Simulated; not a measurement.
# VF3 in the ReO3-type structure

Level of theory: DFT, PBE, scalar-relativistic, collinear spin; plane waves to 420 eV with PAW datasets, 8×8×8 k-mesh, Gaussian smearing of 0.05 eV; PAW files: the program's generated set soft_2.

```
CELL_PARAMETERS angstrom
3.87973 0.00000 0.00000
0.00000 3.87973 0.00000
0.00000 0.00000 3.87973
ATOMIC_POSITIONS crystal
V 0.00000 0.00000 0.00000
F 0.50000 0.00000 0.00000
F 0.00000 0.00000 0.50000
F 0.00000 0.50000 0.00000
```

The start was a prototype's sites filled with these elements. The Crystallography Open Database lists the compound in space group R-3c, so this is a trial structure. The ideal cubic cell shuts out tilts of the octahedra, which such structures often take.

Magnetic state: ferromagnetic, site spin moments V 1.52 μB.

The cell is relaxed to zero pressure at this level.

The cell has space group Pm-3m (read at 0.01 Å). In it the stress is 0.00, 0.00, 0.00, 0.00, 0.00, 0.00 GPa and the largest force component 0.000 eV/Å. Each change below starts from this cell, without further relaxation. Stress is in GPa, positive in compression, in the order xx, yy, zz, yz, xz, xy; energies are counted from the cell above and are free energies with the smearing's entropy, which match forces and stress in a metal.

Task: What happens when atom 3 (F) is moved by 0.05 Å along z?

Result: The energy changes by 17.1 meV per cell, and the force on it along the shift is -0.689 eV/Å (−F/u = 13.78 eV/Å²). Stress: 0.07, 0.07, 0.65, 0.00, 0.00, 0.00. Spin moments: V 1.49 μB.
```
atom  Fx (eV/Å)     Fy      Fz
  V1      0.000  0.000   0.512
  F2      0.000  0.000   0.088
  F3      0.000  0.000  -0.689
  F4      0.000  0.000   0.088
```
In a harmonic crystal the energy would rise by −½F·u = ½ × 13.78 × 0.05² eV = 17.2 meV, which matches.

Task: What happens when atom 3 (F) is moved by 0.12 Å along z?

Result: The energy changes by 102.6 meV per cell, and the force on it along the shift is -1.796 eV/Å (−F/u = 14.97 eV/Å²). Stress: 0.37, 0.37, 3.75, 0.00, 0.00, 0.00. Spin moments: V 1.44 μB.
| atom | Fx (eV/Å) | Fy | Fz |
| --- | --- | --- | --- |
| V1 | 0.000 | 0.000 | 1.376 |
| F2 | 0.000 | 0.000 | 0.210 |
| F3 | 0.000 | 0.000 | -1.796 |
| F4 | 0.000 | 0.000 | 0.210 |
In a harmonic crystal the energy would rise by −½F·u = ½ × 14.97 × 0.12² eV = 107.8 meV, close to the run's value; the rest is anharmonic or numerical.

Task: What stress follows from an engineering strain of 3 % in yz, atoms carried along?

Result: 0.00, 0.00, 0.00, -0.75, 0.00, 0.00 GPa; the energy changes by 3.7 meV per cell.
The change of the stress over the strain gives a clamped-atom stiffness of about 25 GPa for this component.
In a harmonic crystal the energy would rise by V(½Cε² − σ₀ε), with σ₀ the stress of the unstrained cell, = 4.1 meV, close to the run's value; the rest is anharmonic or numerical.

Task: A single strain component, atoms carried along, gave the stress -4.62, -0.63, -0.63, 0.00, 0.00, 0.00. Which component, and about how large?

Result: An engineering strain of 2 % in xx; the energy changes by 17.0 meV per cell.

Task: All atoms and the cell are disturbed at random:
```
CELL_PARAMETERS angstrom
3.86397 0.00931 -0.02833
0.00931 3.89889 -0.02124
-0.02833 -0.02124 3.84369
ATOMIC_POSITIONS crystal
V 0.99188 0.00221 0.99841
F 0.51128 0.00239 0.99542
F 0.00709 0.00160 0.50821
F 0.98975 0.49380 0.99796
```
Give the energy change, the stress and the forces.

Result: 64.7 meV per cell; stress 2.84, -0.32, 2.85, 0.29, 0.27, -0.07 GPa. Spin moments: V 1.46 μB.
| atom | Fx (eV/Å) | Fy | Fz |
| --- | --- | --- | --- |
| V1 | 0.929 | -0.308 | 0.432 |
| F2 | -1.033 | -0.059 | 0.102 |
| F3 | -0.022 | -0.056 | -0.607 |
| F4 | 0.126 | 0.423 | 0.073 |

Task: All atoms and the cell are disturbed at random:
```xyz
4
Lattice="3.8876 0.0220 -0.0179 0.0220 3.8885 0.0032 -0.0179 0.0032 3.8631" Properties=species:S:1:pos:R:3 pbc="T T T"
V     0.1442    0.0914    0.0732
F     1.8752    0.0193   -0.0676
F    -0.0036   -0.0777    2.0514
F    -0.0699    1.9239   -0.1329
```
Give the energy change, the stress and the forces.

Result: 517.7 meV per cell; stress 10.56, 2.28, 1.44, -0.54, -0.50, -1.32 GPa. Spin moments: V 1.37 μB.
```
atom  Fx (eV/Å)      Fy      Fz
  V1     -3.225  -1.193   0.311
  F2      2.991   0.001   0.340
  F3      0.057   0.274  -1.251
  F4      0.177   0.917   0.600
```

The run wasn't fully tested for a lower electronic state. Site moments are of spin, integrated over atomic spheres. Compounds of this kind are often insulators, Mott or charge-transfer ones with an open 3d shell, so the metal found may come from the functional, which lacks a U or exact exchange, or from the structure. The moments were started parallel, and the real magnetic order may be another.

Cost: 7 timed runs behind this (inputs of 4 atoms) needed 8.6 to 62 s of wall time each (median 13 s), on 2 threads of Arm Neoverse V2. Launch command: `dft run input.yaml --threads 2 --pin off --max-ram 2662MiB --backend cpu --events-out ev --progress --plain --runs-dir out`. The hosts were shared, and the program was a development build.
